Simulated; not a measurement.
**CdIn2O2 polymorphs, one row open**

All numbers below come from an electronic-structure code, DFT PBE, scalar-relativistic, plane waves, PAW. All cells share a 420 eV cutoff and Γ-centred k meshes spaced at most about 0.3 Å⁻¹ (about 0.25 or finer for metals, 2π included). No spin polarisation.

All energies are static (0 K, no zero-point motion). Rows are sorted by volume; energies count from the lowest form computed. Coordination counts O atoms around Cd and In (those within 1.25 times the shortest such distance or 1.15 times the sum of covalent radii; the shortest distance is added where it is long for a bond).

| row | form | source | atoms | coordination | V (Å³/atom) | gap on mesh (eV) | ΔE (meV/atom) |
| --- | --- | --- | --- | --- | --- | --- | --- |
| 1 | P-3m1 | invented | 5 | Cd 6 from 3.7 Å, In 4 | 18.0 | 0 | 0 |
| 2 | I4/mmm | invented | 5 | Cd 4, In 2 | 19.4 | 0 | 394 |
| 3 | P-6m2 | invented | 5 | Cd 3, In 3 from 2.6 Å | 21.4 | 0 | 248 |
| 4 | P4/mmm | invented | 5 | Cd 4, In 1 | 21.7 | 0 | ? |
| 5 | P6/mmm | invented | 5 | Cd 12 from 4.0 Å, In 2 | 24.9 | 0 | 632 |

The cell of row 4:

```
Cd In O
1.0
     3.21266    0.00000    0.00000
     0.00000    3.21266    0.00000
     0.00000    0.00000   10.49228
Cd In O
1 2 2
Direct
  0.00000 0.00000 0.00000
  0.50000 0.50000 0.69014
  0.50000 0.50000 0.30986
  0.50000 0.50000 0.50000
  0.50000 0.50000 0.00000
```

Problem. How far above the lowest form does the open row lie?

Solution. 0.42 eV/atom, which puts it above row 2 and below row 5. Counting O atoms around Cd and In, row 4 has Cd 4, In 1 and the lowest form (row 1) has Cd 6 from 3.7 Å, In 4.

An observed structure of this formula, if there is one, may be missing.

For metals, differences of a few meV/atom aren't resolved. No dispersion correction is applied, so the spacing and binding between layers, chains or molecules are poorly described (P-6m2, P4/mmm), and this can change margins and order among such cells. Cells relaxed within their symmetry can be saddle points. Some types were kept out of the candidates beforehand, so the set may lack a known form.
